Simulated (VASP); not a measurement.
A run of VASP 6.6.1 is set up as follows.

Contents of INCAR:

```
  PREC = Accurate
  ENCUT = 600
  EDIFF = 1E-7
  ISMEAR = 0
  SIGMA = 0.02
  LREAL = F
  LASPH = T
  NELM = 100
  ALGO = Normal
  ISIF = 3
  LWAVE = F
  LCHARG = F
  IBRION = 2
  NSW = 60
  EDIFFG = -0.01
  LATTICE_CONSTRAINTS = .FALSE. .FALSE. .TRUE.
```

Contents of KPOINTS:

```
Automatic mesh
0
Gamma
  7 5 7
```

The input POSCAR:

```
InAs
1.0
    4.1921905345      0.0000000000      0.0000000000
    0.0000000000      5.9286527100      0.0000000000
    0.0000000000      0.0000000000      4.4748502516
In As
2 2
Direct
    0.0000000000      0.0000000000      0.0000000000
    0.5000000000      0.5000000000      0.5000000000
    0.0000000000      0.2500000000      0.5000000000
    0.5000000000      0.7500000000      0.0000000000
```

Potentials or basis: VASP PAW LDA potentials, release 64 (In_d, As).

Launch:

```console
$ cat potpaw_LDA.64/In_d/POTCAR potpaw_LDA.64/As/POTCAR > POTCAR
$ mpirun -np 1 vasp_std > vasp.out
```

What does it give for the relaxed volume?

26.88 Å³/atom.

What does it give for the relaxed cell?

a = 4.192 Å, b = 5.929 Å, c = 4.326 Å, α = 90.00°, β = 90.00°, γ = 90.00°.

Estimate the space group after relaxing (to 0.05 Å).

Imm2 (No. 44).

Step by step:
| step | energy change (eV) | largest force (eV/Å) | pressure (GPa) | volume (Å³) |
| --- | --- | --- | --- | --- |
| 1 | 0.0000 | 0.4859 | -0.46 | 111.22 |
| 2 | -0.0707 | 0.1423 | 1.64 | 106.95 |
| 3 | -0.0740 | 0.0233 | 1.20 | 107.65 |
| 4 | -0.0741 | 0.0119 | 1.26 | 107.58 |
| 5 | -0.0742 | 0.0015 | 1.30 | 107.51 |

Run time: the LDA cell relaxation behind this (4 atoms in its input) took 4.2 min on one MPI rank of Intel Xeon Platinum 8375C (Ice Lake). The host was shared with other jobs, which can slow a run.
